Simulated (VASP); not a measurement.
# KCl (Fm-3m) in VASP: single point with PBE

Aim: the single point of KCl with PBE.

Everything below comes from runs of VASP 6.6.1. Logs are shortened: lines on timing, memory, paths and dates and some standing lists are left out, and cuts for length are marked.

**Measured values to compare with.**

A printed reference work, monograph reports, for a bulk crystal of KCl: band gap 8.68 eV.

The runs below are set against these values where they give the same quantity.

## (1) The cell of the first run

Symmetry: Fm-3m, No. 225, cubic system. Conventional cell: a = 6.293 Å, b = 6.293 Å, c = 6.293 Å, α = 90.00°, β = 90.00°, γ = 90.00°. K (site symmetry m-3m) has 6 Cl at 3.15 Å within 4.1 Å. Within 4.1 Å of Cl (site symmetry m-3m) lie 6 K at 3.15 Å.

## (2) Single point, PBE

File INCAR:

```
SYSTEM = KCl
ALGO = Normal
EDIFF = 1E-6
ENCUT = 500
GGA = PE
GGA_COMPAT = .False.
ISIF = 2
ISMEAR = -1
LASPH = .True.
LCHARG = .True.
LELF = .True.
LREAL = .False.
LVHAR = .True.
LWAVE = .False.
NBANDS = 15
NELM = 120
PREC = Accurate
SIGMA = 0.05
```

File KPOINTS:

```
k-points
0
Gamma
  6 6 6
  0 0 0
```

File POSCAR:

```
KCl
1.0
    4.4497810000      0.0000000000      0.0000000000
    2.2248905000      3.8536233873      0.0000000000
    2.2248905000      1.2845411291      3.6332309724
K Cl
1 1
Direct
    0.0000000000      0.0000000000      0.0000000000
    0.5000000000      0.5000000000      0.5000000000
```

Potentials or basis: VASP PAW PBE potentials, release 64 (K_sv, Cl).

Started as:

```console
> cat potpaw_PBE.64/K_sv/POTCAR potpaw_PBE.64/Cl/POTCAR > POTCAR
> mpirun -np 1 vasp_std > vasp.out
```

OUTCAR:

```text
SYSTEM = KCl
   EDIFF = 1E-6
   ENCUT = 500
   GGA = PE
   ISIF = 2
   ISMEAR = -1
   LASPH = .True.
   LREAL = .False.
   NELM = 120
   PREC = Accurate

 ion  position               nearest neighbor table
   1  0.000  0.000  0.000-   2 3.15   2 3.15   2 3.15   2 3.15   2 3.15   2 3.15
   2  0.500  0.500  0.500-   1 3.15   1 3.15   1 3.15   1 3.15   1 3.15   1 3.15

  LATTYP: Found a face centered cubic cell.
 ALAT       =     6.2929406398

  Lattice vectors:

 A1 = (   4.4497810000,   0.0000000000,   0.0000000000)
 A2 = (   2.2248905000,   3.8536233873,   0.0000000000)
 A3 = (   2.2248905000,   1.2845411291,   3.6332309724)

Analysis of symmetry for initial positions (statically):
=====================================================================
 Subroutine PRICEL returns:
 Original cell was already a primitive cell.

 Routine SETGRP: Setting up the symmetry group for a
 face centered cubic supercell.

 Subroutine GETGRP returns: Found 48 space group operations
 (whereof 48 operations were pure point group operations)
 out of a pool of 48 trial point group operations.

The static configuration has the point symmetry O_h .

Analysis of symmetry for dynamics (positions and initial velocities):
=====================================================================
 Subroutine PRICEL returns:
 Original cell was already a primitive cell.

 Routine SETGRP: Setting up the symmetry group for a
 face centered cubic supercell.

 Subroutine GETGRP returns: Found 48 space group operations
 (whereof 48 operations were pure point group operations)
 out of a pool of 48 trial point group operations.

The dynamic configuration has the point symmetry O_h .

 Subroutine INISYM returns: Found 48 space group operations
 (whereof 48 operations are pure point group operations),
 and found     1 'primitive' translations

----------------------------------------------------------------------------------------

                                     Primitive cell

  volume of cell :      62.3018

  direct lattice vectors                    reciprocal lattice vectors
     4.449781000  0.000000000  0.000000000     0.224730161 -0.129748019 -0.091745704
     2.224890500  3.853623387  0.000000000     0.000000000  0.259496038 -0.091745704
     2.224890500  1.284541129  3.633230972     0.000000000  0.000000000  0.275237112

  length of vectors
     4.449781000  4.449781000  4.449781000     0.275237112  0.275237112  0.275237112

  position of ions in fractional coordinates (direct lattice)
     0.000000000  0.000000000  0.000000000
     0.500000000  0.500000000  0.500000000

  ion indices of the primitive-cell ions
   primitive index   ion index
                 1           1
                 2           2

----------------------------------------------------------------------------------------

 KPOINTS: k-points

Automatic generation of k-mesh.
 Grid dimensions read from file:
 generate k-points for:    6    6    6

 Generating k-lattice:

  Cartesian coordinates                     Fractional coordinates (reciprocal lattice)
     0.037455027 -0.021624670 -0.015290951     0.166666667  0.000000000 -0.000000000
     0.000000000  0.043249340 -0.015290951     0.000000000  0.166666667  0.000000000
     0.000000000  0.000000000  0.045872852     0.000000000  0.000000000  0.166666667

  Length of vectors
     0.045872852  0.045872852  0.045872852

  Shift w.r.t. Gamma in fractional coordinates (k-lattice)
     0.000000000  0.000000000  0.000000000

 Subroutine IBZKPT returns following result:
 ===========================================

 Found     16 irreducible k-points:

 Following reciprocal coordinates:
            Coordinates               Weight
  0.000000  0.000000  0.000000      1.000000
  0.166667  0.000000 -0.000000      8.000000
  0.333333 -0.000000 -0.000000      8.000000
  0.500000  0.000000  0.000000      4.000000
  0.166667  0.166667 -0.000000      6.000000
  0.333333  0.166667 -0.000000     24.000000
[... 8 lines left out ...]
 -0.333333  0.333333  0.166667     24.000000
 -0.333333  0.500000  0.166667     12.000000
   k-points           NKPTS =     16   k-points in BZ     NKDIM =     16   number of bands    NBANDS=     15
   number of dos      NEDOS =    301   number of ions     NIONS =      2
   total plane-waves  NPLWV =  32768
   dimension x,y,z NGX =    32 NGY =   32 NGZ =   32
   dimension x,y,z NGXF=    64 NGYF=   64 NGZF=   64
   ions per type =               1   1
   NGX,Y,Z   is equivalent  to a cutoff of  11.96, 11.96, 11.96 a.u.
   NGXF,Y,Z  is equivalent  to a cutoff of  23.91, 23.91, 23.91 a.u.
 SYSTEM =  KCl
   PREC   = accura    normal or accurate (medium, high low for compatibility)
   ISTART =      0    job   : 0-new  1-cont  2-samecut
   ICHARG =      2    charge: 1-file 2-atom 10-const
   ISPIN  =      1    spin polarized calculation?
   LNONCOLLINEAR =      F non collinear calculations
   LSORBIT =      F    spin-orbit coupling
   LASPH  =      T    aspherical Exc in radial PAW
   ENCUT  =  500.0 eV  36.75 Ry    6.06 a.u.   8.11  8.11  8.11*2*pi/ulx,y,z
   NELM   =    120;   NELMIN=  2; NELMDL= -5     # of ELM steps
   EDIFF  = 0.1E-05   stopping-criterion for ELM
   LREAL  =      F    real-space projection
   EDIFFG = 0.1E-04   stopping-criterion for IOM
   NSW    =      0    number of steps for IOM
   IBRION =     -1    ionic relax: 0-MD 1-quasi-New 2-CG
   NFREE  =      0    steps in history (QN), initial steepest desc. (CG)
   ISIF   =      2    stress and relaxation
   ISYM   =      2    0-nonsym 1-usesym 2-fastsym
   POTIM  = 0.5000    time-step for ionic-motion
   TEBEG  =    0.0;   TEEND  =   0.0 temperature during run
   PSTRESS=    0.0 pullay stress
   NELECT =      16.0000    total number of electrons
   NUPDOWN=      -1.0000    fix difference up-down
   EMIN   =  10.00;   EMAX   =-10.00  energy-range for DOS
   EFERMI =   0.00;   METHOD = LEGACY
   ISMEAR =    -1;   SIGMA  =   0.05  broadening in eV -4-tet -1-fermi 0-gaus
   EFERMI_NEDOS =   21; number of points for ismear=-14 and -15
   IALGO  =     38    algorithm
   IMIX   =      4    mixing-type and parameters
     AMIX     =   0.40;   BMIX     =  1.00
     AMIX_MAG =   1.60;   BMIX_MAG =  1.00
  volume/ion in A,a.u.               =      31.15       210.22
  Fermi-wavevector in a.u.,A,eV,Ry     =   1.040594  1.966437 14.732868  1.082835
  Thomas-Fermi vector in A             =   2.175176
   LORBIT       =      0    0 simple, 1 ext, 2 COOP (PROOUT), +10 PAW based schemes
   GGA     = PE    functional components
   LHFCALC =     F    Hartree Fock is set to
   AEXX    =    0.0000 exact exchange contribution
   IVDW    =     0    specifies the selected vdW correction
   LEPSILON=     F    determine dielectric tensor
   LRPA    =     F    only Hartree local field effects (RPA)
 non-spin polarized calculation
  energy-cutoff  :      500.00
  volume of cell :       62.30
 maximum number of plane-waves:      1596
   NGX = 17   NGY = 17   NGZ = 17

 number of electron      16.0000001 magnetization

 Free energy of the ion-electron system (eV)
  ---------------------------------------------------
  ext. energy  EPLUGINS =         0.00000000
  ---------------------------------------------------
  free energy    TOTEN  =        -6.80369294 eV

  energy without entropy =       -6.80369294  energy(sigma->0) =       -6.80369294

 E-fermi :  -0.7417     XC(G=0):  -7.5392

 val. band max:       -1.8420085195   @ k =   0.0000   0.0000   0.0000
 cond. band min:       3.3445408884   @ k =   0.0000   0.0000   0.0000
 fundamental gap:      5.1865494079
 Fermi energy:        -0.7416894029

 k-point     1 :       0.0000    0.0000    0.0000
  band No.  band energies     occupation
      1     -29.0402      2.00000
      2     -13.9600      2.00000
      3     -12.5008      2.00000
      4     -12.5008      2.00000
      5     -12.5008      2.00000
      6      -1.8420      2.00000
      7      -1.8420      2.00000
      8      -1.8420      2.00000
      9       3.3445      0.00000
     10       6.5387      0.00000
     11       6.5387      0.00000
     12       6.5387      0.00000
     13       7.4152      0.00000
     14       7.4152      0.00000
     15      11.1399      0.00000

 k-point     2 :       0.1667    0.0000   -0.0000
  band No.  band energies     occupation
      1     -29.0376      2.00000
      2     -14.0115      2.00000
      3     -12.5032      2.00000
      4     -12.5032      2.00000
      5     -12.4359      2.00000
      6      -2.1559      2.00000
      7      -1.9275      2.00000
      8      -1.9275      2.00000
      9       3.9795      0.00000
     10       6.3675      0.00000
     11       6.8828      0.00000
     12       6.8828      0.00000
     13       7.7872      0.00000
     14       7.7872      0.00000
     15      12.0407      0.00000

 k-point     3 :       0.3333   -0.0000   -0.0000
  band No.  band energies     occupation
      1     -29.0322      2.00000
      2     -14.1038      2.00000
      3     -12.5078      2.00000
      4     -12.5078      2.00000
      5     -12.3161      2.00000
      6      -2.6728      2.00000
      7      -2.0895      2.00000
      8      -2.0895      2.00000
      9       5.2091      0.00000
     10       6.4283      0.00000
     11       7.8169      0.00000
     12       7.8169      0.00000
     13       8.7299      0.00000
     14       8.7299      0.00000
     15      11.0037      0.00000
[... 199 lines left out ...]
 k-point    15 :      -0.3333    0.3333    0.1667
  band No.  band energies     occupation
      1     -29.0272      2.00000
      2     -14.0090      2.00000
      3     -12.5774      2.00000
      4     -12.5591      2.00000
      5     -12.3861      2.00000
      6      -2.5540      2.00000
      7      -2.2800      2.00000
      8      -2.1961      2.00000
      9       6.1135      0.00000
     10       6.3516      0.00000
     11       7.9121      0.00000
     12       8.1713      0.00000
     13       9.3590      0.00000
     14       9.9322      0.00000
     15      10.0590      0.00000

 k-point    16 :      -0.3333    0.5000    0.1667
  band No.  band energies     occupation
      1     -29.0264      2.00000
      2     -13.9335      2.00000
      3     -12.6209      2.00000
      4     -12.5779      2.00000
      5     -12.4462      2.00000
      6      -2.4138      2.00000
      7      -2.2646      2.00000
      8      -2.2003      2.00000
      9       5.4145      0.00000
     10       7.0855      0.00000
     11       7.2388      0.00000
     12       8.3303      0.00000
     13       9.1069      0.00000
     14       9.8659      0.00000
     15      10.4568      0.00000

------------------------ aborting loop because EDIFF is reached ----------------------------------------

  FORCE on cell =-STRESS in cart. coord.  units (eV):
  Direction    XX          YY          ZZ          XY          YZ          ZX
  --------------------------------------------------------------------------------------
  -------------------------------------------------------------------------------------
  Total        0.3010143      0.3010143      0.3010143      0.0000000      0.0000000     -0.0000000
  in kB        7.7409941      7.7409941      7.7409941      0.0000000      0.0000000     -0.0000000
  external PRESSURE =       7.7409941 kB  Pullay stress =       0.0000000 kB

 VOLUME and BASIS-vectors are now :
 -----------------------------------------------------------------------------
  energy-cutoff  :      500.00
  volume of cell :       62.30
      direct lattice vectors                 reciprocal lattice vectors
     4.449781000  0.000000000  0.000000000     0.224730161 -0.129748019 -0.091745704
     2.224890500  3.853623387  0.000000000     0.000000000  0.259496038 -0.091745704
     2.224890500  1.284541129  3.633230972     0.000000000  0.000000000  0.275237112

 POSITION                                       TOTAL-FORCE (eV/Angst)
 -----------------------------------------------------------------------------------
      0.00000      0.00000      0.00000        -0.000000      0.000000      0.000000
      4.44978      2.56908      1.81662         0.000000     -0.000000      0.000000
 -----------------------------------------------------------------------------------
    total drift:                               -0.000000      0.000000     -0.000000

  FREE ENERGIE OF THE ION-ELECTRON SYSTEM (eV)
  ---------------------------------------------------
  free  energy   TOTEN  =        -6.8036929369 eV

  energy  without entropy=       -6.8036929368  energy(sigma->0) =       -6.80369294
```

Wall time 10 s (1 thread of Intel Xeon 8481C, shared host); peak memory 0.17 GiB.

What came out:

```
Free energy            : -6.8037 eV
Pressure               : 0.8 GPa
Band gap on the k mesh : 5.19 eV
```

## (3) Against experiment

Step 2. Measured gap of KCl: 8.68 eV (a printed reference work, monograph). This calculation gives 5.19 eV (-3.49 eV). The value is that of PBE, without temperature or zero-point motion. Semilocal functionals fall short of measured gaps as a rule.
